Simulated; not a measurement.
## Structure relaxation of PtC₂

Theory: DFT PBE, scalar-relativistic, plane waves, PAW. Cutoff 420 eV, Γ-centred k mesh, Gaussian smearing, no spin polarisation in the final step.

PtC₂ was placed on the sites of a reported ThCu2 cell (P6/mmm, No. 191), with Pt in place of Th, C in place of Cu, at a guessed volume.

```xyz
3
Lattice="3.5057 0.0000 0.0000 -1.7528 3.0360 0.0000 0.0000 0.0000 2.7676" Properties=species:S:1:pos:R:3 pbc="T T T"
Pt    0.0000    0.0000    0.0000
C     0.0000    2.0240    1.3838
C     1.7528    1.0120    1.3838
```

Cell and atoms relax at zero pressure; the relaxation can't lower the symmetry of the start. After a coarse first stage the cell is made exact in the group found at 0.06 Å.

Formation energies are uncorrected and refer to the elements' standard structures at the same level.

Task: What does it relax into?

Result: It keeps P6/mmm (No. 191), but not the shape of the type it started on. Conventional cell: a = 2.527 Å, c = 8.674 Å. Pt is coordinated by 6 Pt at 2.53 Å; C has 3 C at 1.46 Å.

```cif
data_structure
_symmetry_space_group_name_H-M 'P6/mmm'
_symmetry_Int_Tables_number 191
_cell_length_a 2.5267
_cell_length_b 2.5267
_cell_length_c 8.6736
_cell_angle_alpha 90.000
_cell_angle_beta 90.000
_cell_angle_gamma 120.000
_cell_volume 47.95
loop_
_atom_site_label
_atom_site_type_symbol
_atom_site_symmetry_multiplicity
_atom_site_Wyckoff_symbol
_atom_site_fract_x
_atom_site_fract_y
_atom_site_fract_z
_atom_site_occupancy
Pt1 Pt 1 a 0.00000 0.00000 0.00000 1
C1 C 2 d 0.33333 0.66667 0.50000 1
```

Task: What are its volume, energy, density and gap?

Result: The volume per atom is 16.0 Å³ and the density is 7.6 g/cm³. The energy over the elements is 0.32 eV/atom and the gap on the 24×24×6 mesh is 0 eV (a metal).

The final run used a 24×24×6 mesh on its 3-atom cell and 0.10 eV smearing. The k mesh leaves about 4 meV/atom of noise in metals. Weakly bound directions are ill-defined at this level, which has no dispersion term. Spin–orbit coupling is left out. Symmetry constrained the relaxation, so the result can be a saddle point. The steps took roughly 100 core-seconds in all.

Cost: 3 runs of about 1.6 core-minutes in all, on Intel Xeon 6975P-C (Granite Rapids) (shared hosts).